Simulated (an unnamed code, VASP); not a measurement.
This is a calculation of CoO for the unnamed code.

File input.yaml:

```yaml
crystal:
  lattice:
    - [2.6043529037, 0.0, 0.0]
    - [0.0, 2.6043529037, 0.0]
    - [0.0, 0.0, 2.6043529037]
  atoms:
    - { symbol: Co, position: [0.0, 0.0, 0.0], spin: 2.0 }
    - { symbol: O, position: [0.5, 0.5, 0.5] }
hamiltonian:
  xc: pbe
  pseudopotentials: { kind: paw }
magnetization:
  spin_polarized: true
kpoints:
  mp_grid: { grid: [10, 10, 10] }
scf:
  occupations: { method: fermi_dirac, width: 0.05 }
output:
  forces: true
  stress: true
  eigenvalues: true
```

Potentials or basis: unnamed-code PAW.

Run with:

```sh
$ dft run input.yaml --threads 1 --pin off --max-ram 3584MiB --backend cpu --events-out ev --progress --plain --runs-dir out
```

Set up the same calculation for VASP 6.6.1. Potentials there: VASP PAW PBE potentials, release 64 (Co, O).

As run (the cutoff follows the program's own potentials):

The input INCAR:

```
PREC = Accurate
ENCUT = 520
EDIFF = 1E-7
ISMEAR = -1
SIGMA = 0.05
LREAL = F
LASPH = T
NELM = 120
ALGO = Normal
ISIF = 2
LWAVE = F
LCHARG = F
ISPIN = 2
MAGMOM = 2 0
LORBIT = 11
LMAXMIX = 4
GGA = PE
NBANDS = 18
```

File KPOINTS:

```
regular mesh
0
Gamma
  10 10 10
```

POSCAR

```
CoO
1.0
    2.6043529037      0.0000000000      0.0000000000
    0.0000000000      2.6043529037      0.0000000000
    0.0000000000      0.0000000000      2.6043529037
Co O
1 1
Direct
    0.0000000000      0.0000000000      0.0000000000
    0.5000000000      0.5000000000      0.5000000000
```

Potentials or basis: VASP PAW PBE potentials, release 64 (Co, O).

Launch:

```bash
$ cat potpaw_PBE.64/Co/POTCAR potpaw_PBE.64/O/POTCAR > POTCAR
$ mpirun -np 1 vasp_std > vasp.out
```

Both were run:

|  | VASP | unnamed code | unnamed code less VASP |
| --- | --- | --- | --- |
| gap on the k mesh at the Fermi level (eV) | none | none | - |
| pressure (GPa) | 2.1 | 2.6 | +0.53 |
| net moment per atom (μB) | 1.50 | 1.50 | 0.000 |
| size of the moment on the site where the two differ most (μB) | 0.45 | 0.47 | +0.024 |

Site moments also hang on the region over which each program counts them. A gap of «none» marks a metal or a gap that the smearing closes. The functional is the same, so the differences come from potentials, cutoffs and numerics. The two sets of potentials don't hold the same shells in valence.

Caveats: a cell with one magnetic atom can't hold antiferromagnetic order, which such compounds often take; semilocal functionals often make such compounds metallic where correlation or magnetic order opens a gap, which also shifts bond lengths; the pressure holds a Pulay correction of +0.8 GPa for the finite cutoff (unnamed code).

How long it took:

- unnamed code: 2.8 s of wall time on 1 thread of an Intel Xeon at 2.3 GHz, started by `dft run input.yaml --threads 1 --pin off --max-ram 3584MiB --backend cpu --events-out ev --progress --plain --runs-dir out`.

Each run was timed once on a shared host, so it is rough. A time includes anything else that the run computed. The unnamed code was a development build. These times show the scale of the cost.
